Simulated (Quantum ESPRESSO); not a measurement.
# Pd3Au4 (P-43m) in Quantum ESPRESSO: reference runs

Aim: a first look at Pd3Au4 with PBE, on the cell as given.

All numbers are computed with Quantum ESPRESSO 7.5; they aren't measurements. Logs are shortened: lines on timing, memory, paths and dates and some standing lists are left out, and cuts for length are marked.

## 1. The crystal as given

The structure is cubic, space group P-43m (No. 215). Conventional cell: a = 5.120 Å, b = 5.120 Å, c = 5.120 Å, α = 90.00°, β = 90.00°, γ = 90.00°. Pd (site symmetry -42m) has 4 Au at 2.30 Å as nearest neighbours. Au (site symmetry 3m) is surrounded by 3 Pd at 2.30 Å.

The cell was built by a generator and needn't be a form met in nature.

## 2. Single point, PBE

pw.in reads:

```
&CONTROL
  calculation = 'scf'
  prefix = 'pwscf'
  outdir = './tmp'
  pseudo_dir = './pseudo'
  tprnfor = .true.
  tstress = .true.
  disk_io = 'nowf'
/
&SYSTEM
  ibrav = 0
  nat = 7
  ntyp = 2
  ecutwfc = 60
  nbnd = 82
  occupations = 'smearing'
  smearing = 'fd'
  degauss = 0.00367493
/
&ELECTRONS
  conv_thr = 1.4d-09
  electron_maxstep = 120
  mixing_beta = 0.5
/
ATOMIC_SPECIES
Pd   106.4200 Pd_ONCV_PBE-1.0.oncvpsp.upf
Au   196.9666 Au_ONCV_PBE-1.0.oncvpsp.upf
CELL_PARAMETERS angstrom
   5.1196432100    0.0000000000    0.0000000000
   0.0000000000    5.1196432100    0.0000000000
   0.0000000000    0.0000000000    5.1196432100
ATOMIC_POSITIONS crystal
Pd     0.0000000000    0.0000000000    0.5000000000
Pd     0.5000000000    0.0000000000    0.0000000000
Pd     0.0000000000    0.5000000000    0.0000000000
Au     0.7237776700    0.2762223300    0.2762223300
Au     0.2762223300    0.7237776700    0.2762223300
Au     0.2762223300    0.2762223300    0.7237776700
Au     0.7237776700    0.7237776700    0.7237776700
K_POINTS automatic
5 5 5 0 0 0
```

Potentials or basis: SSSP 1.3 efficiency PBE.

Launch:

```
> OMP_NUM_THREADS=1 pw.x -in pw.in > pw.out
```

pw.out:

```text
This program is part of the open-source Quantum ESPRESSO suite
     for quantum simulation of materials; please cite
         "P. Giannozzi et al., J. Phys.:Condens. Matter 21 395502 (2009);
         "P. Giannozzi et al., J. Phys.:Condens. Matter 29 465901 (2017);
         "P. Giannozzi et al., J. Chem. Phys. 152 154105 (2020);
     in publications or presentations arising from this work. More details at

     Message from routine setup:
     using ibrav=0 with symmetry is DISCOURAGED, use correct ibrav instead

     G-vector sticks info
     --------------------
     sticks:   dense  smooth     PW     G-vecs:    dense   smooth      PW
     Sum        1789    1789    497                57051    57051    8385

     Using Slab Decomposition

     bravais-lattice index     =            0
     lattice parameter (alat)  =       9.6747  a.u.
     unit-cell volume          =     905.5568 (a.u.)^3
     number of atoms/cell      =            7
     number of atomic types    =            2
     number of electrons       =       130.00
     number of Kohn-Sham states=           82
     kinetic-energy cutoff     =      60.0000  Ry
     charge density cutoff     =     240.0000  Ry
     scf convergence threshold =      1.4E-09
     mixing beta               =       0.5000
     number of iterations used =            8  plain     mixing
     Exchange-correlation= PBE
                           (   1   4   3   4   0   0   0)

     celldm(1)=   9.674724  celldm(2)=   0.000000  celldm(3)=   0.000000
     celldm(4)=   0.000000  celldm(5)=   0.000000  celldm(6)=   0.000000

     crystal axes: (cart. coord. in units of alat)
               a(1) = (   1.000000   0.000000   0.000000 )
               a(2) = (   0.000000   1.000000   0.000000 )
               a(3) = (   0.000000   0.000000   1.000000 )

     reciprocal axes: (cart. coord. in units 2 pi/alat)
               b(1) = (  1.000000  0.000000  0.000000 )
               b(2) = (  0.000000  1.000000  0.000000 )
               b(3) = (  0.000000  0.000000  1.000000 )

     PseudoPot. # 1 for Pd read from file:
     Pd_ONCV_PBE-1.0.oncvpsp.upf
     Pseudo is Norm-conserving, Zval = 18.0
     Generated using ONCVPSP code by D. R. Hamann
     Using radial grid of 1410 points,  6 beta functions with:
                l(1) =   0
                l(2) =   0
                l(3) =   1
                l(4) =   1
                l(5) =   2
                l(6) =   2

     PseudoPot. # 2 for Au read from file:
     Au_ONCV_PBE-1.0.oncvpsp.upf
     Pseudo is Norm-conserving, Zval = 19.0
     Generated using ONCVPSP code by D. R. Hamann
     Using radial grid of 1278 points,  8 beta functions with:
                l(1) =   0
                l(2) =   0
                l(3) =   1
                l(4) =   1
                l(5) =   2
                l(6) =   2
                l(7) =   3
                l(8) =   3

     atomic species   valence    mass     pseudopotential
     Pd               18.00   106.42000     Pd( 1.00)
     Au               19.00   196.96660     Au( 1.00)

     24 Sym. Ops. (no inversion) found

   Cartesian axes

     site n.     atom                  positions (alat units)
         1        Pd     tau(   1) = (   0.0000000   0.0000000   0.5000000  )
         2        Pd     tau(   2) = (   0.5000000   0.0000000   0.0000000  )
         3        Pd     tau(   3) = (   0.0000000   0.5000000   0.0000000  )
         4        Au     tau(   4) = (   0.7237777   0.2762223   0.2762223  )
         5        Au     tau(   5) = (   0.2762223   0.7237777   0.2762223  )
         6        Au     tau(   6) = (   0.2762223   0.2762223   0.7237777  )
         7        Au     tau(   7) = (   0.7237777   0.7237777   0.7237777  )

     number of k points=    10  Fermi-Dirac smearing, width (Ry)=  0.0037
                       cart. coord. in units 2pi/alat
        k(    1) = (   0.0000000   0.0000000   0.0000000), wk =   0.0160000
        k(    2) = (   0.0000000   0.0000000   0.2000000), wk =   0.0960000
        k(    3) = (   0.0000000   0.0000000   0.4000000), wk =   0.0960000
        k(    4) = (   0.0000000   0.2000000   0.2000000), wk =   0.1920000
        k(    5) = (   0.0000000   0.2000000   0.4000000), wk =   0.3840000
        k(    6) = (   0.0000000   0.4000000   0.4000000), wk =   0.1920000
        k(    7) = (   0.2000000   0.2000000   0.2000000), wk =   0.1280000
        k(    8) = (   0.2000000   0.2000000   0.4000000), wk =   0.3840000
        k(    9) = (   0.2000000   0.4000000   0.4000000), wk =   0.3840000
        k(   10) = (   0.4000000   0.4000000   0.4000000), wk =   0.1280000

     Dense  grid:    57051 G-vectors     FFT dimensions: (  48,  48,  48)

     Initial potential from superposition of free atoms

     starting charge     129.9986, renormalised to     130.0000
     Starting wfcs are   70 randomized atomic wfcs +   12 random wfcs

     Self-consistent Calculation

     iteration #  1     ecut=    60.00 Ry     beta= 0.50
     Davidson diagonalization with overlap
     ethr =  1.00E-02,  avg # of iterations =  6.1

     Threshold (ethr) on eigenvalues was too large:
     Diagonalizing with lowered threshold

     Davidson diagonalization with overlap
     ethr =  8.56E-04,  avg # of iterations =  1.0

     total energy              =   -1856.96375294 Ry
     estimated scf accuracy    <       1.09557000 Ry
[... 57 lines left out ...]
     iteration # 10     ecut=    60.00 Ry     beta= 0.50
     Davidson diagonalization with overlap
     ethr =  6.91E-11,  avg # of iterations =  2.0

     End of self-consistent calculation

          k = 0.0000 0.0000 0.0000 (  7123 PWs)   bands (ev):

   -89.2587 -89.2578 -89.2578 -89.2578 -68.1674 -68.1674 -68.1662 -40.7457
   -40.7457 -40.7457 -40.7336 -40.7336 -40.7336 -40.7244 -40.7244 -40.4952
   -40.4883 -40.4883 -40.4883 -34.1012 -34.1012 -34.1012 -34.0754 -34.0754
   -34.0754 -33.7809 -33.7809 -33.7809   8.6865  10.1174  10.1174  10.2342
    10.4238  10.4238  10.4238  10.5356  10.5356  10.5356  11.1862  11.1862
    11.1862  11.5232  11.5232  12.1173  12.1173  12.1173  12.7382  12.7382
    12.7382  12.8908  12.8908  12.8908  13.0983  13.0983  13.6465  14.0387
    15.4806  15.4806  15.4806  15.6501  15.6501  15.9431  15.9431  15.9431
    17.7462  17.7462  17.7462  17.8071  17.8071  18.9642  21.6056  21.6056
    21.6056  22.0996  22.0996  22.0996  26.8911  26.8911  26.8911  28.0410
    28.5940  28.5940
[... 115 lines left out ...]
   -89.2583 -89.2579 -89.2579 -89.2579 -68.1670 -68.1670 -68.1669 -40.7434
   -40.7434 -40.7378 -40.7361 -40.7346 -40.7346 -40.7285 -40.7285 -40.5086
   -40.4840 -40.4840 -40.4835 -34.0941 -34.0936 -34.0936 -34.0828 -34.0828
   -34.0824 -33.7862 -33.7784 -33.7784  10.2415  10.2415  10.2649  10.4831
    10.4831  10.7509  10.7844  10.7981  10.7981  10.9907  10.9907  11.0702
    11.0873  11.2873  11.3415  11.3415  11.7104  11.7104  11.7723  12.2498
    12.2498  12.6807  12.8566  12.8566  14.0259  14.3341  14.3341  14.7046
    14.7046  14.7145  15.1493  15.3825  15.3825  15.6626  15.6626  15.6931
    16.0543  16.0543  16.1045  17.5599  17.5599  17.9066  18.9284  25.4221
    25.4221  25.9667  26.1636  26.3950  26.3950  27.2676  27.2676  27.4515
    27.9269  27.9269

     the Fermi energy is    16.2099 ev

!    total energy              =   -1857.45625925 Ry
     estimated scf accuracy    <          5.0E-10 Ry
     smearing contrib. (-TS)   =      -0.00486435 Ry
     internal energy E=F+TS    =   -1857.45139490 Ry

     The total energy is F=E-TS. E is the sum of the following terms:
     one-electron contribution =    -861.50292581 Ry
     hartree contribution      =     480.67097848 Ry
     xc contribution           =    -176.57569945 Ry
     ewald contribution        =   -1300.04374813 Ry

     convergence has been achieved in  10 iterations

     Forces acting on atoms (cartesian axes, Ry/au):

     atom    1 type  1   force =     0.00000000    0.00000000    0.00000000
     atom    2 type  1   force =     0.00000000    0.00000000    0.00000000
     atom    3 type  1   force =     0.00000000    0.00000000    0.00000000
     atom    4 type  2   force =    -0.13897459    0.13897459    0.13897459
     atom    5 type  2   force =     0.13897459   -0.13897459    0.13897459
     atom    6 type  2   force =     0.13897459    0.13897459   -0.13897459
     atom    7 type  2   force =    -0.13897459   -0.13897459   -0.13897459

     Total force =     0.481422     Total SCF correction =     0.000197

     Computing stress (Cartesian axis) and pressure

          total   stress  (Ry/bohr**3)                   (kbar)     P=      446.81
   0.00303732   0.00000000   0.00000000          446.81        0.00        0.00
   0.00000000   0.00303732   0.00000000            0.00      446.81        0.00
   0.00000000   0.00000000   0.00303732            0.00        0.00      446.81

=------------------------------------------------------------------------------=
   JOB DONE.
=------------------------------------------------------------------------------=
```

Run time: 93 s. Hardware: 1 thread of AMD EPYC 7R13 (Zen 3), shared host; peak memory 0.23 GiB.

Results:

| Quantity | Value |
| --- | --- |
| Free energy | -25271.9799 eV |
| Pressure | 44.7 GPa |
| Largest force | 6.189 eV/Å |
| Band gap on the k mesh | none (metal or under the smearing width) |

Forces in eV/Å, atoms in the order of the input:
```
Pd   0.000  0.000  0.000
Pd   0.000  0.000  0.000
Pd   0.000  0.000  0.000
Au  -3.573  3.573  3.573
Au   3.573 -3.573  3.573
Au   3.573  3.573 -3.573
Au  -3.573 -3.573 -3.573
```

Caveat: the pressure on the cell as given is tens of GPa; forces of over 1 eV/Å show positions far from the minimum, so gaps and moduli don't describe the material at rest. The run has no spin-orbit coupling, so splittings on Au are missing.
